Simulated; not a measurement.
Ribbons are cut from the relaxed GaP monolayer (P3m1, bond 2.28 Å, gap on the mesh 1.64 eV); N counts dimer lines (armchair) or zigzag chains, and the edge energy is per length, the mean of both edges over the sheet. Caps count from half an H2 molecule.

These are results of DFT PBE, scalar-relativistic, plane waves, PAW, not measurements.

Cutoff 420 eV, Gaussian smearing of 0.05 eV, energies at zero smearing, symmetry of each start kept, collinear spin where a moment is listed.

```csv
start,atoms,k mesh,edge energy (eV/Å),period (Å),gap on the mesh (eV),size of the moment (μB per cell)
"zigzag, N = 3 with H caps, edge spins started opposed",8,1×1×14,0.037,3.826,2.46,0.00
"zigzag, N = 3 with H caps, edge spins started parallel",8,1×1×14,0.037,3.826,2.46,0.00
```

Run times: 3 timed runs behind this (PBE cell relaxation; inputs of 2 to 8 atoms) took 6 s to 9.6 min of wall time each, on 4 threads of Arm Neoverse V2 or Intel Xeon 6975P-C (Granite Rapids). The hosts were shared, and the program was a development build.
